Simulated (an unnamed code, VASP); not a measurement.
CsI in VASP and in the unnamed code

```
CELL_PARAMETERS angstrom
0.00000 4.00412 4.00412
4.00412 0.00000 4.00412
4.00412 4.00412 0.00000
ATOMIC_POSITIONS crystal
Cs 0.00000 0.00000 0.00000
I 0.50000 0.50000 0.50000
```

Change from the starting cell: volume scaled by 1.06, crystal datasets.

Alike in both runs: task electric field gradients; functional PBE; k mesh 9 × 9 × 9; occupations fermi-dirac, width 0.05 eV; no spin polarisation.

|  | VASP | unnamed code |
| --- | --- | --- |
| version | VASP 6.6.1 | unnamed code |
| potentials or method | VASP PAW PBE potentials, release 64 (Cs_sv, I), cutoff 520 eV | all-electron PAW with datasets made for the crystal, scalar-relativistic |

```tsv
	VASP	unnamed code	unnamed code less VASP
gap on the k mesh at the Fermi level (eV)	3.75	3.75	+0.008
pressure (GPa)	-0.4	-0.4	-0.01
Vzz of the field gradient on the site that differs most (V/Å²)	0.0	0.0	0.00
```

The unnamed code ran all-electron here, so the differences hold the error of VASP's frozen core and of both bases. The unnamed code warned: «gradients_without_spin_orbit».

Caveats: spin-orbit coupling is left out, which moves the levels of the heavy elements; an odd mesh through Γ misses points on the zone boundary, where band edges often lie.

How long it took:

|  | VASP | unnamed code |
| --- | --- | --- |
| wall time | not given | 5.4 s |
| run on | 1 core | 1 thread |
| processor | AMD EPYC 9R45 (Zen 5) | Arm Neoverse V2 |
| launch command | `mpirun -np 1 vasp_std > vasp.out` | `dft run input.yaml --threads 1 --pin off --max-ram 2048MiB --backend cpu --events-out ev --progress --plain --runs-dir out` |

Each time is that of a single run on a shared host, so it is rough. A run may also have computed things that aren't shown. The unnamed code was a development build. These times show the scale of the cost.
